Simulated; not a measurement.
# zigzag SiC nanoribbon (N = 2, H edges): bands by functional and under strain, part 2 of 3

Aim: is the zigzag SiC nanoribbon (N = 2, H edges) a metal or a semiconductor?

DFT PBE, plane waves, PAW; relaxation of a wire's period (the session's first sound run).

So far. Step 2 (Relaxation of atoms and period): The cell's length comes to 3.119 Å with no moment.

**3. The wire at its relaxed period**

This step: DFT PBE, plane waves, PAW; channels and complex bands of a perfect wire.

At the relaxed period the Bloch states of the perfect wire are found at each energy: those that move forward count the open channels, and those that decay describe how a disturbance dies away inside the wire itself. An energy step of 0.035 eV is under the 0.039 eV that the program asks for its thermal average at 300 K.

Contents of input.yaml:

```yaml
crystal:
  lattice:
    - [13.07, 0.0, 0.0]
    - [0.0, 7.0, 0.0]
    - [0.0, 0.0, 3.1186125568]
  atoms:
    - { symbol: H, position: [0.266160666, 0.5, 0.0] }
    - { symbol: Si, position: [0.380456047, 0.5, 0.0] }
    - { symbol: C, position: [0.64697128, 0.5, 0.0] }
    - { symbol: H, position: [0.730628888, 0.5, 0.0] }
    - { symbol: C, position: [0.444202603, 0.5, 0.5] }
    - { symbol: Si, position: [0.585138282, 0.5, 0.5] }
kpoints:
  mp_grid: { grid: [1, 1, 26] }
  band_path: { path: ["Γ", Z], npoints: 50 }
scf:
  occupations: { method: fermi_dirac, width: 0.05 }
hamiltonian:
  xc: pbe
output:
  transmission:
    e_range: [-2, 2]
    de: 0.035
    kmesh: [1, 1]
    reduced_basis: true
    leads: [[0, 0]]
  dos: { e_range: [-5, 4] }
  write_potential: true
  write_density: true
  volumetric_format: npy
  elf: true
```

Launch:

```bash
$ dft run input.yaml --threads 8 --pin off --max-ram 16384MiB --backend cpu --events-out ev --progress --plain --runs-dir out
```

Numbers of over 12 decimals in the logs are rounded to 6 here.

The log of the run:

```text
[...]
Crystal: 6 atoms, lattice volume = 285.322 Å³
Basis set: ecut = 420 eV, 5579 PW (Γ)
Bands: 15, of which v1, the nominal top of the filled ones, is band 9 counted from 1 (8 counted from 0)
Symmetry: 4 space group operations
[...]
k-points: 14 of 26
[...]
SCF iter   1: F=—  HF=-1803.424701 eV  |F-HF|=—  |Δ(HF+E_count)|=         —  Δρ=3.31e-3  dr2=1.60e-1  ethr=1.77e-3  ⟨swp⟩=8.4  Hψ=1702  notcnv=0  defer=2
[...]
SCF iter   8: F=-1803.390301 eV  HF=-1803.390301 eV  |F-HF|=2.31e-8  |Δ(HF+E_count)|=   2.49e-8  Δρ=3.10e-6  dr2=2.29e-8  ethr=5.56e-10  ⟨swp⟩=11.5  Hψ=982  notcnv=0
SCF 1 converged in 8 iterations: F = -1803.390301 eV  dr2 = 2.29e-8
[...]
NSCF: frozen V_eff on 51 k-points
transmission: 4 of 24 steps passed
transmission: 8 of 24 steps passed
[...]
transmission: 24 of 24 steps passed
WARN: The output density's exchange-correlation potential varies sharply where the density is thin. Do not read a vacuum level from v_tot or v_xc, or from such a field of the output density. On a cell that repeats whose density bears no net charge and no dipole along the vacuum's axis use v_es (v_loc + v_h of the components); under efield.dipole_correction with no amplitude use v_es + v_field, which holds any externa [...]
Second SCF, for the conductance: iteration 1, dr2 3.474e-8 eV
Second SCF, for the conductance: iteration 2, dr2 1.935e-8 eV
Second SCF, for the conductance: iteration 3, dr2 4.768e-9 eV
transmission: 4 of 24 steps passed
transmission: 8 of 24 steps passed
[...]
transmission: 24 of 24 steps passed
SCF converged after 8 iterations
Free energy (F): -1803.390301 eV
[...]
Internal energy: -1803.390284 eV  (E = F + TS)
E sigma→0 (E₀):  -1803.390293 eV
Entropy (-TS):   -0.000017 eV (-0.003 meV/atom)
Fermi energy:    -1.603976 eV
[...]
--- Band table (eV; the first three rows and the last of 14) ---
  k-point 0: bands = [... 5 lower, -5.6245, -5.1443, -4.2143, -3.9619, 0.3941, 0.4437, 1.1910, 1.4941, ... 2 higher]
  k-point 1: bands = [... 5 lower, -5.7102, -5.1539, -4.2893, -3.9434, 0.4329, 0.4470, 1.2558, 1.5245, ... 2 higher]
  k-point 2: bands = [... 5 lower, -5.8627, -5.1909, -4.4930, -3.8882, 0.4544, 0.5377, 1.4017, 1.6355, ... 2 higher]
  k-point 13: bands = [... 5 lower, -6.4175, -6.3402, -3.6890, -2.0892, -1.1320, 0.6033, 1.6099, 1.8714, ... 2 higher]
--- Transmission ---
  basis      : 797 plane waves across, 4 finite elements along
  points     : 1, standing for a mesh of 1 x 1
  filling    : by a second SCF (3 iterations) under fermi_dirac of width 0.025852 eV on a mesh of 1 x 1 x 37, whose Fermi level is -1.606091 eV
  energies   : 115 from -2.000000 to 1.990000 eV about the Fermi level, 0.035000 eV apart; the leads are filled to 0.000000 eV, and channels, transmission and decay are at -0.005000 eV
  crystal 0  : H2Si2C2, at the sites [0, 0], period 3.1186 Å: whole cells are its period
    offset         : up to 0.0000 Å between an atom of the period and one for which it stands
    filled         : 0.3 meV under the level at which it is neutral
    channels       : 0.000000e0 a spin
    conductance    : 1.5381e6 S/m² at 300 K; may be off by some 6.7 % by where its bands' edges are placed, 0.1 % from the distance to neutral
    slowest decay  : 0.1371 /Å at (0.0000, 0.0000)
```

It took 52 s on 8 threads of Intel Xeon Platinum 8559C (Emerald Rapids), shared host; peak memory 1.3 GiB.

The column dr2 measures how far the density is from self-consistency, as an energy; F and HF (Harris–Foulkes) agree once it is small.

This step gave:

| Item | Value |
| --- | --- |
| channels at the energy nearest the Fermi level, one spin | 0 |
| conductance of the lead as this run defines it | 1.82e-8 G₀ |
| slowest decay in the lead at the energy nearest the Fermi level | 0.1371 Å⁻¹ |
| band gap | 0.9561 eV |

Table of open channels of the lead, one spin by energy, zero at the Fermi level:

energy (eV), open channels of the lead, one spin and a bar:
```
   -2.000       1.00 ##############################
   -1.895       1.00 ##############################
   -1.790       1.00 ##############################
   -1.685       1.00 ##############################
   -1.615       1.00 ##############################
   -1.510       1.00 ##############################
   -1.405       1.00 ##############################
   -1.300       1.00 ##############################
   -1.195       1.00 ##############################
   -1.090       1.00 ##############################
   -0.985       1.00 ##############################
   -0.915       1.00 ##############################
   -0.810       1.00 ##############################
   -0.705       1.00 ##############################
   -0.600       1.00 ##############################
   -0.495       1.00 ##############################
   -0.390       0.00 
   -0.285       0.00 
   -0.215       0.00 
   -0.110       0.00 
   -0.005       0.00 
    0.100       0.00 
    0.205       0.00 
    0.310       0.00 
    0.415       0.00 
    0.485       1.00 ##############################
    0.590       1.00 ##############################
    0.695       1.00 ##############################
    0.800       1.00 ##############################
    0.905       1.00 ##############################
    1.010       1.00 ##############################
    1.115       1.00 ##############################
    1.185       1.00 ##############################
    1.290       1.00 ##############################
    1.395       1.00 ##############################
    1.500       1.00 ##############################
    1.605       1.00 ##############################
    1.710       1.00 ##############################
    1.815       1.00 ##############################
    1.885       1.00 ##############################
```

The slowest values at each energy, most degenerate partners merged, listed up to 1.5 1/Å. The Im kz of the slowest decaying states by energy, zero at the Fermi level:

```csv
energy (eV),decay 1 (Å⁻¹),decay 2 (Å⁻¹),decay 3 (Å⁻¹),decay 4 (Å⁻¹)
-2.0000,0.0737,0.200,0.297,0.644
-1.7550,0.134,0.230,0.305,0.651
-1.5100,0.162,0.253,0.311,0.654
-1.2650,0.173,0.270,0.315,0.652
-0.9850,0.170,0.286,0.319,0.648
-0.7400,0.152,0.296,0.321,0.642
-0.4950,0.0680,0.302,0.323,0.634
-0.2500,0.124,0.304,0.325,0.625
-0.0050,0.137,0.302,0.326,0.614
0.2400,0.126,0.297,0.326,0.602
0.4850,0.0916,0.290,0.325,0.588
0.7650,0.163,0.279,0.321,0.570
1.0100,0.174,0.266,0.313,0.552
1.2550,0.174,0.248,0.302,0.532
1.5000,0.163,0.221,0.286,0.510
1.7450,0.141,0.175,0.262,0.456
```

The electronic bands at the labelled points (eV, zero at the Fermi level):

| point | band 6 | band 7 | band 8 | band 9 | band 10 | band 11 | band 12 | band 13 |
| --- | --- | --- | --- | --- | --- | --- | --- | --- |
| Γ | -4.02 | -3.54 | -2.61 | -2.36 | 2.00 | 2.05 | 2.79 | 3.10 |
| halfway | -4.65 | -3.74 | -3.57 | -1.60 | 1.82 | 3.01 | 3.35 | 4.32 |
| Z | -4.81 | -4.74 | -2.08 | -0.49 | 0.47 | 2.21 | 3.21 | 3.48 |

Valence density in the ca plane at fractional y = 0.500, with atoms of H and Si and C within 0.2 Å of it. It is the smooth field of the valence electrons, not physical close to the nuclei.

Ten even steps from '_' (0.0 e/Å³) to '@' (1.8 e/Å³), each cell a mean:
```
________________________________
________________________________
________________________________
________________________________
________________________________
::::..______________________..::
@@##==::..______________..::==##
@@@@**==::....______....::==**@@
@@@@@@##++--::......::--++##@@@@
++++++====--..______..--====++++
................................
______....::--==++==--::....____
__....::--++##%%@@%%##++--::....
....::==++##@@@@@@@@@@##++==::..
____..::--==============--::..__
................................
++==--::..______________..::--==
##++--..__________________..--++
....__________________________..
________________________________
________________________________
________________________________
________________________________
________________________________
```
Columns run along c (3.1 Å), rows up along a (13.1 Å). Atoms in or near the plane, at fractional coordinates: H at (0.00, 0.27), Si at (0.00, 0.38), C at (0.00, 0.65), H at (0.00, 0.73), C at (0.50, 0.44), Si at (0.50, 0.59).

ELF in the ca plane at fractional y = 0.500, with atoms of H and Si and C within 0.2 Å of it. It is the smooth field of the valence electrons, not physical close to the nuclei.

Values, 24 rows by 16 columns, each cell a mean:
```
0.0 0.0 0.0 0.0 0.0 0.0 0.0 0.0 0.0 0.0 0.0 0.0 0.0 0.0 0.0 0.0
0.0 0.0 0.0 0.0 0.0 0.0 0.0 0.0 0.0 0.0 0.0 0.0 0.0 0.0 0.0 0.0
0.1 0.0 0.0 0.0 0.0 0.0 0.0 0.0 0.0 0.0 0.0 0.0 0.0 0.0 0.0 0.0
0.4 0.4 0.3 0.2 0.1 0.0 0.0 0.0 0.0 0.0 0.0 0.0 0.1 0.2 0.3 0.4
0.9 0.9 0.8 0.7 0.4 0.1 0.0 0.0 0.0 0.0 0.0 0.1 0.4 0.7 0.8 0.9
1.0 1.0 1.0 0.9 0.7 0.3 0.1 0.0 0.0 0.0 0.1 0.3 0.7 0.9 1.0 1.0
1.0 1.0 1.0 0.9 0.7 0.4 0.1 0.0 0.0 0.0 0.1 0.4 0.7 0.9 1.0 1.0
0.6 0.7 0.7 0.7 0.7 0.6 0.4 0.2 0.2 0.2 0.4 0.6 0.7 0.7 0.7 0.7
0.1 0.3 0.6 0.8 0.9 0.9 0.7 0.4 0.2 0.4 0.7 0.9 0.9 0.8 0.6 0.3
0.6 0.7 0.8 0.9 0.8 0.7 0.4 0.3 0.3 0.3 0.4 0.7 0.8 0.9 0.8 0.7
0.3 0.3 0.4 0.4 0.4 0.3 0.3 0.4 0.4 0.4 0.3 0.3 0.4 0.4 0.4 0.3
0.0 0.1 0.1 0.3 0.5 0.7 0.8 0.9 0.9 0.9 0.8 0.7 0.5 0.3 0.1 0.1
0.2 0.3 0.4 0.6 0.7 0.8 0.7 0.6 0.5 0.6 0.7 0.8 0.7 0.6 0.4 0.3
0.2 0.4 0.7 0.9 0.9 0.9 0.7 0.3 0.2 0.3 0.7 0.9 0.9 0.9 0.7 0.4
0.3 0.3 0.4 0.7 0.8 0.8 0.8 0.7 0.7 0.7 0.8 0.8 0.8 0.7 0.4 0.3
0.6 0.5 0.4 0.4 0.4 0.4 0.4 0.3 0.3 0.3 0.4 0.4 0.4 0.4 0.4 0.5
1.0 1.0 1.0 0.9 0.7 0.4 0.1 0.1 0.0 0.1 0.1 0.4 0.7 0.9 1.0 1.0
1.0 1.0 1.0 1.0 1.0 0.7 0.2 0.0 0.0 0.0 0.2 0.7 1.0 1.0 1.0 1.0
1.0 1.0 1.0 1.0 1.0 0.7 0.2 0.0 0.0 0.0 0.2 0.7 1.0 1.0 1.0 1.0
1.0 1.0 1.0 0.9 0.7 0.3 0.0 0.0 0.0 0.0 0.0 0.3 0.7 0.9 1.0 1.0
0.8 0.8 0.7 0.4 0.2 0.0 0.0 0.0 0.0 0.0 0.0 0.0 0.2 0.4 0.7 0.8
0.2 0.2 0.1 0.1 0.0 0.0 0.0 0.0 0.0 0.0 0.0 0.0 0.0 0.1 0.1 0.2
0.0 0.0 0.0 0.0 0.0 0.0 0.0 0.0 0.0 0.0 0.0 0.0 0.0 0.0 0.0 0.0
0.0 0.0 0.0 0.0 0.0 0.0 0.0 0.0 0.0 0.0 0.0 0.0 0.0 0.0 0.0 0.0
```
Columns run along c (3.1 Å), rows up along a (13.1 Å). Atoms in or near the plane, at fractional coordinates: H at (0.00, 0.27), Si at (0.00, 0.38), C at (0.00, 0.65), H at (0.00, 0.73), C at (0.50, 0.44), Si at (0.50, 0.59).

Electrostatic potential energy in the ca plane at fractional y = 0.500, with atoms of H and Si and C within 0.2 Å of it. With pseudopotentials it is smooth inside the atoms' cores, unlike the true potential.

Ten even steps from '0' (-62 eV) to '9' (2 eV), each cell a mean:
```
9999999999999999
9999999999999999
9999999999999999
9999999999999999
9999999999999999
7799999999999997
2479999999999974
2357999999999753
0026776545677620
6677631000136776
9998752111257899
9999887767788999
8889874212478988
3456762000267654
0013677777776310
1135789999987531
6788999999999887
2479999999999974
8899999999999998
9999999999999999
9999999999999999
9999999999999999
9999999999999999
9999999999999999
```
Columns run along c (3.1 Å; values clipped at the 3rd and 97th percentile), rows up along a (13.1 Å). Atoms in or near the plane, at fractional coordinates: H at (0.00, 0.27), Si at (0.00, 0.38), C at (0.00, 0.65), H at (0.00, 0.73), C at (0.50, 0.44), Si at (0.50, 0.59).

By hand: a barrier of this wire, of length L, would pass T ∝ exp(−2κL) at this energy; with κ = 0.137 Å⁻¹ one decade takes ln 10 / (2κ) = 8.40 Å.

At the computed energy nearest the Fermi level there are 0 channels a spin, and the thermal average gives 1.8e-8 G₀; the gap is 0.96 eV.

**4. Levels at the same atoms, level LDA, cutoff 420 eV**

This step: DFT LDA, plane waves, PAW; bands of a perfect wire at the PBE geometry.

The atoms stay at the PBE geometry and the functional changes. At fixed atoms LDA and the gradient-corrected functionals usually give like bands; this run checks that. Against the first PBE run of this kind, the mesh along the wire has 20 points against 26.

input.yaml, the sections that differ from step 3:

```yaml
kpoints:
  mp_grid: { grid: [1, 1, 20] }
  band_path: { path: ["Γ", Z], npoints: 50 }
hamiltonian:
  xc: lda
# crystal, scf: as in step 3
# output: removed
```

The log of the run:

```text
[...]
Crystal: 6 atoms, lattice volume = 285.322 Å³
Basis set: ecut = 420 eV, 5579 PW (Γ)
Bands: 15, of which v1, the nominal top of the filled ones, is band 9 counted from 1 (8 counted from 0)
Symmetry: 4 space group operations
[...]
k-points: 11 of 20
[...]
SCF iter   1: F=—  HF=-1732.109022 eV  |F-HF|=—  |Δ(HF+E_count)|=         —  Δρ=5.00e-3  dr2=1.81e-1  ethr=1.77e-3  ⟨swp⟩=8.5  Hψ=1345  notcnv=0  defer=1
[...]
SCF iter   8: F=-1732.065325 eV  HF=-1732.065325 eV  |F-HF|=1.68e-8  |Δ(HF+E_count)|=   3.10e-9  Δρ=2.92e-6  dr2=4.56e-8  ethr=5.56e-10  ⟨swp⟩=11.5  Hψ=762  notcnv=0
SCF 1 converged in 8 iterations: F = -1732.065325 eV  dr2 = 4.56e-8
[...]
SCF converged after 8 iterations
Free energy (F): -1732.065325 eV
[...]
Internal energy: -1732.065305 eV  (E = F + TS)
E sigma→0 (E₀):  -1732.065315 eV
Entropy (-TS):   -0.000020 eV (-0.003 meV/atom)
Fermi energy:    -1.812136 eV
[...]
--- Band table (eV; the first three rows and the last of 11) ---
  k-point 0: bands = [... 5 lower, -5.7947, -5.2559, -4.4052, -4.1619, 0.2007, 0.2573, 1.0262, 1.4482, ... 2 higher]
  k-point 1: bands = [... 5 lower, -5.9367, -5.2744, -4.5284, -4.1308, 0.2067, 0.3241, 1.1480, 1.4863, ... 2 higher]
  k-point 2: bands = [... 5 lower, -6.0049, -5.3569, -4.8340, -4.0377, 0.2179, 0.4929, 1.4007, 1.6388, ... 2 higher]
  k-point 10: bands = [... 5 lower, -6.5324, -6.5110, -3.8677, -2.2924, -1.3472, 0.3723, 1.2931, 1.6999, ... 2 higher]
```

Run time: 1.3 s. Hardware: 8 threads; peak memory 0.63 GiB.

This step gave:

```
band gap : 0.9430 eV
```

Electronic bands along the path, in eV, zero at the Fermi level:

```csv
point,band 6,band 7,band 8,band 9,band 10,band 11,band 12,band 13
Γ,-3.98,-3.44,-2.59,-2.35,2.01,2.07,2.84,3.26
halfway,-4.60,-3.66,-3.55,-1.60,1.80,3.08,3.39,4.45
Z,-4.72,-4.70,-2.06,-0.48,0.47,2.18,3.11,3.51
```

The gap is 0.943 eV, against 0.956 eV under PBE at the relaxed period.

**5. Levels at the same atoms, level PBEsol, cutoff 420 eV**

This step: DFT PBEsol, plane waves, PAW; bands of a perfect wire at the PBE geometry.

The atoms stay at the PBE geometry and the functional changes. At fixed atoms LDA and the gradient-corrected functionals usually give like bands; this run checks that. Against the first PBE run of this kind, the mesh along the wire has 20 points against 26.

Changes to input.yaml since step 4:

```diff
@@ -18,2 +18,2 @@
 hamiltonian:
-  xc: lda
+  xc: pbesol
```

The log of the run:

```text
[...]
Crystal: 6 atoms, lattice volume = 285.322 Å³
Basis set: ecut = 420 eV, 5579 PW (Γ)
Bands: 15, of which v1, the nominal top of the filled ones, is band 9 counted from 1 (8 counted from 0)
Symmetry: 4 space group operations
[...]
k-points: 11 of 20
[...]
--- Band table (eV; the first three rows and the last of 11) ---
  k-point 0: bands = [... 5 lower, -5.6331, -5.1197, -4.2312, -4.0056, 0.4060, 0.4284, 1.1806, 1.5351, ... 2 higher]
  k-point 1: bands = [... 5 lower, -5.7766, -5.1380, -4.3562, -3.9744, 0.4115, 0.4966, 1.2970, 1.5819, ... 2 higher]
  k-point 2: bands = [... 5 lower, -5.8569, -5.2184, -4.6680, -3.8812, 0.4208, 0.6677, 1.5169, 1.7763, ... 2 higher]
  k-point 10: bands = [... 5 lower, -6.3915, -6.3757, -3.7215, -2.1345, -1.1746, 0.5508, 1.5267, 1.8540, ... 2 higher]
[key lines of the parts left out:]
SCF converged after 8 iterations
Free energy (F): -1765.491219 eV
Fermi energy:    -1.646992 eV
```

Wall time 1.2 s (8 threads); peak memory 0.64 GiB.

The electronic bands at the labelled points (eV, zero at the Fermi level):

```
  point  band 6  band 7  band 8  band 9  band 10  band 11  band 12  band 13
      Γ   -3.99   -3.47   -2.58   -2.36     2.05     2.08     2.83     3.18
halfway   -4.62   -3.69   -3.57   -1.60     1.82     3.09     3.40     4.43
      Z   -4.74   -4.73   -2.07   -0.49     0.47     2.20     3.17     3.50
```

The gap is 0.958 eV, against 0.956 eV under PBE at the relaxed period.

**6. Another level of theory, level r2SCAN, cutoff 500 eV**

This step: DFT r2SCAN, plane waves, PAW; bands of a perfect wire at the PBE geometry.

The atoms stay at the PBE geometry and the functional changes. r2SCAN also reads the kinetic-energy density; it often gives larger moments and wider gaps than PBE, at a higher cost. Against the first PBE run of this kind, the cutoff is 500 eV against 420 and the mesh along the wire has 20 points against 26.

Changes to input.yaml since step 5:

```diff
@@ -18,2 +18,2 @@
 hamiltonian:
-  xc: pbesol
+  xc: r2scan
```

The log of the run:

```text
[...]
Crystal: 6 atoms, lattice volume = 285.322 Å³
Basis set: ecut = 500 eV, 7233 PW (Γ), exchange–correlation on 384×216×96 points (64 copies of the dense FFT grid, shifted against one another)
Bands: 15, of which v1, the nominal top of the filled ones, is band 9 counted from 1 (8 counted from 0)
Symmetry: 4 space group operations
[...]
k-points: 11 of 20
[...]
--- Band table (eV; the first three rows and the last of 11) ---
  k-point 0: bands = [... 5 lower, -5.9291, -5.4253, -4.4305, -4.1743, 0.6484, 0.6862, 1.5604, 2.0861, ... 2 higher]
  k-point 1: bands = [... 5 lower, -6.0738, -5.4439, -4.5581, -4.1412, 0.6527, 0.7568, 1.6910, 2.1236, ... 2 higher]
  k-point 2: bands = [... 5 lower, -6.1257, -5.5232, -4.8814, -4.0423, 0.6580, 0.9355, 1.9946, 2.2517, ... 2 higher]
  k-point 10: bands = [... 5 lower, -6.7616, -6.6536, -3.8866, -2.1970, -1.0799, 0.7708, 1.9369, 2.1880, ... 2 higher]
[key lines of the parts left out:]
SCF converged after 8 iterations
Free energy (F): -1811.528309 eV
Fermi energy:    -1.631274 eV
```

It took 2.8 s on 8 threads; peak memory 1.1 GiB; 20 s of CPU time.

Electronic bands along the path, in eV, zero at the Fermi level:

```csv
point,band 6,band 7,band 8,band 9,band 10,band 11,band 12,band 13
Γ,-4.30,-3.79,-2.80,-2.54,2.28,2.32,3.19,3.72
halfway,-4.94,-3.99,-3.82,-1.74,2.00,3.37,3.90,4.86
Z,-5.13,-5.02,-2.26,-0.57,0.55,2.40,3.57,3.82
```

The gap is 1.12 eV, against 0.956 eV under PBE at the relaxed period.

**7. The series together**

Times are for 8 threads of Intel Xeon Platinum 8559C (Emerald Rapids), shared host. The runs compared:

```
no.   level  band gap (eV)   time  memory (GiB)
  1     LDA         0.9430  1.3 s          0.63
  2  PBEsol         0.9584  1.2 s          0.64
  3  r2SCAN          1.117  2.8 s           1.1
```

[end of part 2 of 3]

[Logs are printed without paths, hosts, clocks, repeated set-up lines and the standing remarks that a program may print on its own settings, such as how far it seeks lower states.]

[Hosts, paths, dates, database ids (printed as entryN), source tags and the programs' standing remarks are cut or masked in the printed files.]
